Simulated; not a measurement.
# Equation of state of silicon, beta-Sn type

These are results of DFT, BLYP, plane waves (420 eV) with PAW, scalar-relativistic, not measurements. The PAW files were generated under PBE, with cores re-solved for the functional.

The cell is scaled uniformly from the relaxed one, with fractional coordinates and shape fixed. Energies are extrapolated to zero smearing, pressures are those at the given smearing. Because the bonds are stretched with the cell, B₀ of this curve lies above the true bulk modulus of such a structure. Magnetic state: spin not included.

```csv
V (Å³/atom),E − E₀ (meV/atom),P (GPa)
14.593,73.7,13.65
15.256,29.7,7.96
15.920,6.6,3.49
16.583,0.0,-0.04
17.246,6.3,-2.78
17.909,22.7,-4.93
18.573,47.1,-6.63
```

(1) Fit a third-order Birch-Murnaghan equation.

Results:

(1) V₀ = 16.56 Å³/atom, B₀ = 78 GPa, B₀′ = 5.0.

Cost: 7 timed runs behind this (BLYP equation of state; inputs of 2 atoms) needed 3.8 to 6.4 s of wall time each (median 4.2 s), on 2 threads (processor not recorded). The program was a development build.
